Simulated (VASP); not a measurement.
# ZnS (P6_3mc) in VASP: a series of runs

Runs on ZnS. Level: PBE. Tasks: single point, relaxation of shape and atoms at fixed volume.

Everything below comes from runs of VASP 6.6.1. Logs are shortened: lines on timing, memory, paths and dates and some standing lists are left out, and cuts for length are marked.

**Measured values to compare with.**

From a printed reference work, monograph, for a bulk crystal of ZnS at 4 K: band gap 3.911 eV (direct).

The results are compared with them further down.

## Step 1: The cell of the first run

The structure is hexagonal, space group P6_3mc (No. 186). Conventional cell: a = 3.846 Å, b = 3.846 Å, c = 6.304 Å, α = 90.00°, β = 90.00°, γ = 120.00°. Zn (site symmetry 3m) has 4 S at 2.36 Å within 3.1 Å. Within 3.1 Å of S (site symmetry 3m) lie 4 Zn at 2.36 Å.

## Step 2: Single point, PBE

File INCAR:

```
SYSTEM = ZnS
ALGO = Normal ; EDIFF = 1E-6
ENCUT = 520 ; GGA = PE
ISIF = 2 ; ISMEAR = 0
LASPH = .True. ; LCHARG = .False.
LREAL = .False. ; LWAVE = .False.
NBANDS = 26 ; NELM = 60
PREC = Accurate ; SIGMA = 0.05
```

File KPOINTS:

```
k-points
0
Gamma
  12 12 8
  0 0 0
```

File POSCAR:

```
ZnS
1.0
    3.8457472788      0.0000000000      0.0000000000
   -1.9228736394      3.3305148400      0.0000000000
    0.0000000000      0.0000000000      6.3043756767
Zn S
2 2
Direct
    0.3333333333      0.6666666667      0.0052019376
    0.6666666667      0.3333333333      0.5052019376
    0.3333333333      0.6666666667      0.3797980624
    0.6666666667      0.3333333333      0.8797980624
```

Potentials or basis: VASP PAW PBE potentials, release 64 (Zn, S).

Run with:

```sh
> cat potpaw_PBE.64/Zn/POTCAR potpaw_PBE.64/S/POTCAR > POTCAR
> mpirun -np 1 vasp_std > vasp.out
```

OUTCAR:

```text
SYSTEM = ZnS
   EDIFF = 1E-6
   ENCUT = 520
   GGA = PE
   ISIF = 2
   ISMEAR = 0
   LASPH = .True.
   LREAL = .False.
   NELM = 60
   PREC = Accurate

 ion  position               nearest neighbor table
   1  0.333  0.667  0.005-   4 2.36   4 2.36   4 2.36   3 2.36
   2  0.667  0.333  0.505-   3 2.36   3 2.36   3 2.36   4 2.36
   3  0.333  0.667  0.380-   2 2.36   2 2.36   2 2.36   1 2.36
   4  0.667  0.333  0.880-   1 2.36   1 2.36   1 2.36   2 2.36

  LATTYP: Found a hexagonal cell.
 ALAT       =     3.8457472788
 C/A-ratio  =     1.6393109634

  Lattice vectors:

 A1 = (   3.8457472788,   0.0000000000,   0.0000000000)
 A2 = (  -1.9228736394,   3.3305148400,   0.0000000000)
 A3 = (   0.0000000000,   0.0000000000,   6.3043756767)

Analysis of symmetry for initial positions (statically):
=====================================================================
 Subroutine PRICEL returns:
 Original cell was already a primitive cell.

 Routine SETGRP: Setting up the symmetry group for a
 hexagonal supercell.

 Subroutine GETGRP returns: Found 12 space group operations
 (whereof  6 operations were pure point group operations)
 out of a pool of 24 trial point group operations.

The static configuration has the point symmetry C_3v.
 The point group associated with its full space group is C_6v.

Analysis of symmetry for dynamics (positions and initial velocities):
=====================================================================
 Subroutine PRICEL returns:
 Original cell was already a primitive cell.

 Routine SETGRP: Setting up the symmetry group for a
 hexagonal supercell.

 Subroutine GETGRP returns: Found 12 space group operations
 (whereof  6 operations were pure point group operations)
 out of a pool of 24 trial point group operations.

The dynamic configuration has the point symmetry C_3v.
 The point group associated with its full space group is C_6v.

 Subroutine INISYM returns: Found 12 space group operations
 (whereof  6 operations are pure point group operations),
 and found     1 'primitive' translations

----------------------------------------------------------------------------------------

                                     Primitive cell
[... 90 lines left out ...]
   LNONCOLLINEAR =      F non collinear calculations
   LSORBIT =      F    spin-orbit coupling
   LASPH  =      T    aspherical Exc in radial PAW
   ENCUT  =  520.0 eV  38.22 Ry    6.18 a.u.   7.15  7.15 11.72*2*pi/ulx,y,z
   NELM   =     60;   NELMIN=  2; NELMDL= -5     # of ELM steps
   EDIFF  = 0.1E-05   stopping-criterion for ELM
   LREAL  =      F    real-space projection
   EDIFFG = 0.1E-04   stopping-criterion for IOM
   NSW    =      0    number of steps for IOM
   IBRION =     -1    ionic relax: 0-MD 1-quasi-New 2-CG
   NFREE  =      0    steps in history (QN), initial steepest desc. (CG)
   ISIF   =      2    stress and relaxation
   ISYM   =      2    0-nonsym 1-usesym 2-fastsym
   POTIM  = 0.5000    time-step for ionic-motion
   TEBEG  =    0.0;   TEEND  =   0.0 temperature during run
   PSTRESS=    0.0 pullay stress
   NELECT =      36.0000    total number of electrons
   NUPDOWN=      -1.0000    fix difference up-down
   EMIN   =  10.00;   EMAX   =-10.00  energy-range for DOS
   EFERMI =   0.00;   METHOD = LEGACY
   ISMEAR =     0;   SIGMA  =   0.05  broadening in eV -4-tet -1-fermi 0-gaus
   EFERMI_NEDOS =   21; number of points for ismear=-14 and -15
   IALGO  =     38    algorithm
   IMIX   =      4    mixing-type and parameters
     AMIX     =   0.40;   BMIX     =  1.00
     AMIX_MAG =   1.60;   BMIX_MAG =  1.00
  volume/ion in A,a.u.               =      20.19       136.23
  Fermi-wavevector in a.u.,A,eV,Ry     =   1.250636  2.363359 21.280742  1.564090
  Thomas-Fermi vector in A             =   2.384621
   LORBIT       =      0    0 simple, 1 ext, 2 COOP (PROOUT), +10 PAW based schemes
   GGA     = PE    functional components
   LHFCALC =     F    Hartree Fock is set to
   AEXX    =    0.0000 exact exchange contribution
   IVDW    =     0    specifies the selected vdW correction
   LEPSILON=     F    determine dielectric tensor
   LRPA    =     F    only Hartree local field effects (RPA)
 non-spin polarized calculation
 Gauss-broadening in eV      SIGMA  =   0.05
  energy-cutoff  :      520.00
  volume of cell :       80.75
 maximum number of plane-waves:      2208
 NGX is ok and might be reduce to    30

 number of electron      36.0000011 magnetization

 Free energy of the ion-electron system (eV)
  ---------------------------------------------------
  ext. energy  EPLUGINS =         0.00000000
  ---------------------------------------------------
  free energy    TOTEN  =       -13.69384216 eV

  energy without entropy =      -13.69384216  energy(sigma->0) =      -13.69384216

 E-fermi :   2.1098     XC(G=0):  -9.5158

 val. band max:        1.9120427696   @ k =   0.0000   0.0000   0.0000
 cond. band min:       3.9944462985   @ k =   0.0000   0.0000   0.0000
 fundamental gap:      2.0824035289
 Fermi energy:         2.1097959996

 k-point     1 :       0.0000    0.0000    0.0000
  band No.  band energies     occupation
      1     -11.0943      2.00000
      2     -10.2050      2.00000
      3      -4.3422      2.00000
      4      -4.3306      2.00000
      5      -4.3306      2.00000
      6      -4.2525      2.00000
[... 685 lines left out ...]
     25      10.5988      0.00000
     26      11.5728      0.00000

 [... further k-points ...]

------------------------ aborting loop because EDIFF is reached ----------------------------------------

  FORCE on cell =-STRESS in cart. coord.  units (eV):
  Direction    XX          YY          ZZ          XY          YZ          ZX
  --------------------------------------------------------------------------------------
  -------------------------------------------------------------------------------------
  Total        0.0604117      0.0604117      0.0750816      0.0000000      0.0000000      0.0000000
  in kB        1.1986641      1.1986641      1.4897371      0.0000000      0.0000000      0.0000000
  external PRESSURE =       1.2956884 kB  Pullay stress =       0.0000000 kB

 VOLUME and BASIS-vectors are now :
 -----------------------------------------------------------------------------
  energy-cutoff  :      520.00
  volume of cell :       80.75
      direct lattice vectors                 reciprocal lattice vectors
     3.845747279  0.000000000  0.000000000     0.260027487  0.150126940  0.000000000
    -1.922873639  3.330514840  0.000000000     0.000000000  0.300253879  0.000000000
     0.000000000  0.000000000  6.304375677     0.000000000  0.000000000  0.158619989

 POSITION                                       TOTAL-FORCE (eV/Angst)
 -----------------------------------------------------------------------------------
     -0.00000      2.22034      0.03279        -0.000000      0.000000      0.000977
      1.92287      1.11017      3.18498         0.000000     -0.000000      0.000977
     -0.00000      2.22034      2.39439         0.000000      0.000000     -0.000977
      1.92287      1.11017      5.54658        -0.000000     -0.000000     -0.000977
 -----------------------------------------------------------------------------------
    total drift:                               -0.000000     -0.000000     -0.000172

  FREE ENERGIE OF THE ION-ELECTRON SYSTEM (eV)
  ---------------------------------------------------
  free  energy   TOTEN  =       -13.6938421625 eV

  energy  without entropy=      -13.6938421625  energy(sigma->0) =      -13.69384216
```

stdout:

```text
POSCAR found type information on POSCAR ZnS
 POSCAR found :  2 types and       4 ions
 scaLAPACK will be used
 LDA part: xc-table for (Slater+PW92), standard interpolation
 POSCAR, INCAR and KPOINTS ok, starting setup
 FFT: planning ... GRIDC
 FFT: planning ... GRID_SOFT
 FFT: planning ... GRID
 WAVECAR not read
 entering main loop
```

Wall time 5 min (1 thread of Intel Xeon Platinum 8259CL at 2.50GHz (Skylake/Cascade Lake), shared host); peak memory 0.3 GiB.

What came out:

```
Free energy            : -13.6938 eV
Pressure               : 0.1 GPa
Band gap on the k mesh : 2.08 eV
```

Levels at points of the mesh, in eV from the valence-band top:
| k point | band 14 | band 15 | band 16 | band 17 | band 18 | band 19 | band 20 | band 21 | band 22 | band 23 |
| --- | --- | --- | --- | --- | --- | --- | --- | --- | --- | --- |
| (0.00, 0.00, 0.00) | -0.86 | -0.86 | -0.07 | 0.00 | 0.00 | 2.08 | 3.05 | 6.33 | 6.33 | 6.59 |
| (0.50, 0.00, 0.00) | -4.01 | -3.14 | -2.14 | -1.61 | -0.85 | 3.68 | 4.18 | 5.14 | 6.93 | 7.29 |
| (0.00, 0.00, 0.50) | -2.80 | -0.45 | -0.45 | -0.45 | -0.45 | 3.48 | 3.48 | 6.76 | 6.76 | 6.78 |
| (0.50, 0.00, 0.50) | -4.74 | -1.56 | -1.56 | -1.54 | -1.54 | 3.54 | 3.54 | 5.24 | 5.24 | 8.78 |

## Step 3: Relaxation of shape and atoms at fixed volume, PBE (19.38 Å³/atom)

This run uses another cell than the first one, of 19.38 Å³/atom.

File INCAR:

```
SYSTEM = ZnS
ALGO = Normal
EDIFF = 1E-6
EDIFFG = -0.01
ENCUT = 600
GGA = PE
IBRION = 2
ISIF = 4
ISMEAR = 0
LASPH = .TRUE.
LCHARG = .FALSE.
LREAL = .FALSE.
LWAVE = .FALSE.
NELM = 100
NSW = 60
PREC = Accurate
SIGMA = 0.05
```

File KPOINTS:

```
k-points
0
G
  10 10 6
  0 0 0
```

File POSCAR:

```
ZnS
1.0
    3.7937713495      0.0000000000      0.0000000000
   -1.8968856747      3.2855023649      0.0000000000
    0.0000000000      0.0000000000      6.2191709659
Zn S
2 2
Direct
    0.3333333333      0.6666666667      0.0052019376
    0.6666666667      0.3333333333      0.5052019376
    0.3333333333      0.6666666667      0.3797980624
    0.6666666667      0.3333333333      0.8797980624
```

Potentials or basis: VASP PAW PBE potentials, release 64 (Zn, S).

Run with:

```sh
> cat potpaw_PBE.64/Zn/POTCAR potpaw_PBE.64/S/POTCAR > POTCAR
> mpirun -np 1 vasp_std > vasp.out
```

Run time: 3 min. Hardware: 1 thread of Intel Xeon Platinum 8259CL at 2.50GHz (Skylake/Cascade Lake), shared host; peak memory 0.25 GiB.

The run converged. Its results:

```yaml
Free_energy: -13.6602 eV
Pressure_after_relaxing: 3.3 GPa
Largest_force_after_relaxing: 0.010 eV/Å
Band_gap_on_the_k_mesh: 2.27 eV
```

Forces in eV/Å, atoms in the order of the input:
```
Zn   0.000  0.000  0.010
Zn   0.000  0.000  0.010
S    0.000  0.000 -0.010
S    0.000  0.000 -0.010
```

Stress tensor (GPa, compression positive):
```
3.22 0.00 0.00
0.00 3.22 0.00
0.00 0.00 3.31
```

Final structure:
```xyz
4
Lattice="3.7938 0.0000 0.0000 -1.8969 3.2855 0.0000 0.0000 0.0000 6.2192" Properties=species:S:1:pos:R:3 pbc="T T T"
Zn    0.0000    2.1903    0.0324
Zn    1.8969    1.0952    3.1419
S     0.0000    2.1903    2.3620
S     1.8969    1.0952    5.4716
```

Levels at points of the mesh, in eV from the valence-band top:
```tsv
k point	band 14	band 15	band 16	band 17	band 18	band 19	band 20	band 21	band 22
(0.00, 0.00, 0.00)	-0.91	-0.91	-0.08	0.00	0.00	2.27	3.12	6.30	6.30
(0.50, 0.00, 0.00)	-4.17	-3.33	-2.29	-1.72	-0.91	3.65	4.29	5.11	6.91
(0.00, 0.00, 0.50)	-2.90	-0.48	-0.48	-0.48	-0.48	3.60	3.60	6.76	6.76
(0.50, 0.00, 0.50)	-4.93	-1.66	-1.66	-1.65	-1.65	3.55	3.55	5.22	5.22
```

Caveat: the relaxation stopped at its first step, so nothing moved.

## Step 4: Relaxation of shape and atoms at fixed volume, PBE (19.78 Å³/atom)

This run uses another cell than the first one, of 19.78 Å³/atom.

File INCAR:

```
SYSTEM = ZnS
PREC = Accurate
ENCUT = 600
EDIFF = 1E-7
ISMEAR = 0
SIGMA = 0.05
LREAL = .FALSE.
LASPH = .TRUE.
NELM = 60
ALGO = Normal
ISIF = 4
LWAVE = .FALSE.
LCHARG = .FALSE.
GGA = PE
IBRION = 2
NSW = 60
EDIFFG = -0.01
```

File KPOINTS:

```
regular mesh
0
G
  10 10 6
  0 0 0
```

File POSCAR:

```
ZnS
1.0
    3.8199361167      0.0000000000      0.0000000000
   -1.9099680583      3.3081617179      0.0000000000
    0.0000000000      0.0000000000      6.2620631556
Zn S
2 2
Direct
    0.3333333333      0.6666666667      0.0052019376
    0.6666666667      0.3333333333      0.5052019376
    0.3333333333      0.6666666667      0.3797980624
    0.6666666667      0.3333333333      0.8797980624
```

Run with:

```sh
> cat potpaw_PBE.64/Zn/POTCAR potpaw_PBE.64/S/POTCAR > POTCAR
> mpirun -np 1 vasp_std > vasp.out
```

Run time: 2.8 min. Hardware: 1 thread of Intel Xeon Platinum 8259CL at 2.50GHz (Skylake/Cascade Lake), shared host; peak memory 0.26 GiB.

It converged, with:

| Property | Result |
| --- | --- |
| Free energy | -13.6848 eV |
| Pressure after relaxing | 1.6 GPa |
| Largest force after relaxing | 0.005 eV/Å |
| Band gap on the k mesh | 2.17 eV |

Forces in eV/Å, atoms in the order of the input:
```
Zn   0.000  0.000  0.005
Zn   0.000  0.000  0.005
S    0.000  0.000 -0.005
S    0.000  0.000 -0.005
```

Final structure:
```yaml
crystal:
  lattice:
    - [3.81994, 0.00000, 0.00000]
    - [-1.90997, 3.30816, 0.00000]
    - [0.00000, 0.00000, 6.26206]
  atoms:
    - { symbol: Zn, position: [0.33333, 0.66667, 0.00520] }
    - { symbol: Zn, position: [0.66667, 0.33333, 0.50520] }
    - { symbol: S, position: [0.33333, 0.66667, 0.37980] }
    - { symbol: S, position: [0.66667, 0.33333, 0.87980] }
```

Levels at points of the mesh, in eV from the valence-band top:
```
           k point  band 16  band 17  band 18  band 19  band 20  band 21
(0.00, 0.00, 0.00)    -0.08     0.00     0.00     2.17     3.09     6.31
(0.50, 0.00, 0.00)    -2.21    -1.66    -0.88     3.67     4.23     5.13
(0.00, 0.00, 0.50)    -0.46    -0.46    -0.46     3.54     3.54     6.78
(0.50, 0.00, 0.50)    -1.61    -1.59    -1.59     3.55     3.55     5.23
```

Caveat: the relaxation stopped at its first step, so nothing moved.

## Step 5: Overview

```csv
task,cell,k mesh,cutoff (eV),gap on the mesh (eV),pressure (GPa),largest force (eV/Å)
single point,"a = 3.846, b = 3.846, c = 6.304 Å, angles 90.0, 90.0, 120.0°, 4 atoms",12 × 12 × 8,520,2.08,0.1,-
relaxation of shape and atoms at fixed volume,"relaxed from a = 3.794, b = 3.794, c = 6.219 Å, angles 90.0, 90.0, 120.0°, 4 atoms",10 × 10 × 6,600,2.27,3.3,0.01
relaxation of shape and atoms at fixed volume,"relaxed from a = 3.820, b = 3.820, c = 6.262 Å, angles 90.0, 90.0, 120.0°, 4 atoms",10 × 10 × 6,600,2.17,1.6,0.01
```

Alike in all rows: level PBE; potentials or basis VASP PAW PBE potentials, release 64 (Zn, S); no spin polarisation; smearing gaussian 0.05 eV.

Caveats: the relaxation stopped at its first step, so nothing moved (at least some runs).

Total energies depend on the potentials used, so only differences within one code and one set of settings carry meaning.

## Step 6: Comparison with measurements

Step 2. A measured gap of ZnS is 3.911 eV (direct; 4 K; a printed reference work, monograph); the calculated 2.08 eV misses it by -1.83 eV. The value is that of PBE on a finite k mesh, which can miss the band edges, without temperature or zero-point motion. Semilocal functionals fall short of measured gaps as a rule.
